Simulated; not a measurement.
# Structure optimisation: tin, bcc

Theory: DFT, PBE, plane waves (420 eV) with PAW, scalar-relativistic.

k-point mesh 12×12×12, Fermi-Dirac smearing 0.1 eV, no spin polarisation. Cell and atoms relax.

Starting structure:

```yaml
crystal:
  lattice:
    - [-1.9137253733, 1.9137253733, 1.9137253733]
    - [1.9137253733, -1.9137253733, 1.9137253733]
    - [1.9137253733, 1.9137253733, -1.9137253733]
  atoms:
    - { symbol: Sn, position: [0.0, 0.0, 0.0] }
hamiltonian:
  xc: pbe
  pseudopotentials:
    kind: paw
    paw:
      Sn: "pseudopotentials/Sn.paw"
basis:
  ecutwfc: 420
  fft_grid_basis: typed
kpoints:
  mp_grid: { grid: [12, 12, 12], shift: [0, 0, 0] }
magnetization:
  spin_polarized: false
scf:
  occupations: { method: fermi_dirac, width: 0.1 }
relax:
  max_steps: 60
  f_tol: 0.01
  cell: {}
```

Task: What cell does the relaxation end in?

Result: Im-3m with a = 3.807 Å; 27.59 Å³ per atom against 28.03 at the start (-1.6 %).

Task: How much energy does the relaxation gain?

Result: 1.0 meV per atom.

Path of the relaxation (the plane waves are chosen anew near the end, which can shift the energy a little):

| step | E − E(final) (meV/atom) | V (Å³/atom) | P (GPa) | max force (eV/Å) |
| --- | --- | --- | --- | --- |
| 0 | 1.04 | 28.035 | -0.73 | 0.000 |
| 1 | -0.09 | 27.591 | -0.01 | 0.000 |
| 2 | 0.00 | 27.591 | -0.01 | 0.000 |

Time and hardware: the PBE relaxation behind this took 6.5 s on one thread (processor not recorded). The program was a development build.
